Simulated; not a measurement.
# ThS (antiNiAs): equation of state and elastic constants

The task here is to estimate one member of a computed series from the others.

Method: DFT PBEsol, scalar-relativistic, plane waves, PAW.

1 further run of the same task is left out (set aside as unsound or not needed).

## The starting structure

The structure is hexagonal, space group P6_3/mmc (No. 194). The conventional cell has a = 3.842 Å, b = 3.842 Å, c = 7.152 Å, α = 90.00°, β = 90.00°, γ = 120.00°. Th (site symmetry -6m2) is surrounded by 6 S at 2.85 Å. Around S (site symmetry -3m) lie 6 Th at 2.85 Å.

Coordinates:

```
Th S
1.0
     3.84203    0.00000    0.00000
    -1.92101    3.32729    0.00000
     0.00000    0.00000    7.15156
Th S
2 2
Direct
  0.33333 0.66667 0.25000
  0.66667 0.33333 0.75000
  0.00000 0.00000 0.00000
  0.00000 0.00000 0.50000
```

This cell comes from an earlier session at PBEsol: 22.856 Å³/atom at 0.02 GPa, on a 10×10×4 mesh.

Volume factors to run: 0.980, 1.020, 0.960, 1.040.

Set-up of the first run:

input.yaml reads:

```yaml
crystal:
  lattice:
    - [3.8162390062, 0.0, 0.0]
    - [-1.9081195031, 3.3049599263, 0.0]
    - [0.0, 0.0, 7.103564101]
  atoms:
    - { symbol: Th, position: [0.3333333333, 0.6666666667, 0.25] }
    - { symbol: Th, position: [0.6666666667, 0.3333333333, 0.75] }
    - { symbol: S, position: [0.0, 0.0, 0.0] }
    - { symbol: S, position: [0.0, 0.0, 0.5] }
basis:
  ecutwfc: 420
  ecutrho_ratio: 4
kpoints:
  mp_grid: { grid: [10, 10, 4] }
hamiltonian:
  xc: pbesol
scf:
  occupations: { method: gaussian, width: 0.05 }
output:
  forces: true
  stress: true
  eigenvalues: true
relax:
  f_tol: 0.01
  max_steps: 40
  cell: { stress_tol: 0.1, fix: [volume] }
```

Run with:

```bash
$ dft run input.yaml --threads 4 --pin off --max-ram 4096MiB --backend cpu --events-out ev --progress --plain --runs-dir out
```

Steps of the session up to this table: At 0.980 of the relaxed volume; Volume × 1.020; Scaling the volume by 0.960; At 1.040 of the relaxed volume.

One of the session's tables, all rows but one given; the rest of the session is left out.

```
volume (Å³/atom)  energy (meV/atom)  pressure (GPa)
          21.941              14.17            5.06
          22.398                  ?               ?
          22.856               0.00            0.02
          23.313               3.12           -2.19
          23.770              12.29           -4.18
```

Q: Estimate the row for volume (Å³/atom) = 22.398 from the others.

Worked estimate for «energy (meV/atom)». A straight line through the neighbours (21.941, 14.17) and (22.856, 0.00) gives 14.17 + (0.00 − 14.17) × (22.398 − 21.941) / (22.856 − 21.941) = 7.09; a parabola fitted to 3 rows on both sides gives 3.69.

As computed: energy (meV/atom): 3.52; pressure (GPa): 2.43. In «energy (meV/atom)» the line misses by +3.57 and the parabola by +0.17.

volume (Å³/atom), energy (meV/atom) and a bar:
```
    21.94       14.2 ##############################
    22.40        3.5 #######
    22.86        0.0 
    23.31        3.1 #######
    23.77       12.3 ##########################
```

To keep in mind: Spin–orbit coupling is left out, though the cell holds Th; in elements this heavy it can shift levels and gaps by tenths of an eV.

Wall times with 4 atoms in the input, where recorded: PBEsol fixed-volume relaxation (4 runs), 5.8 to 6.6 s each; PBEsol single point, 8 s; PBEsol elastic-constant run, 58 s. They ran on 4 threads of Arm Neoverse V2. This isn't a like-for-like benchmark. The hosts were shared, and the program was a development build.
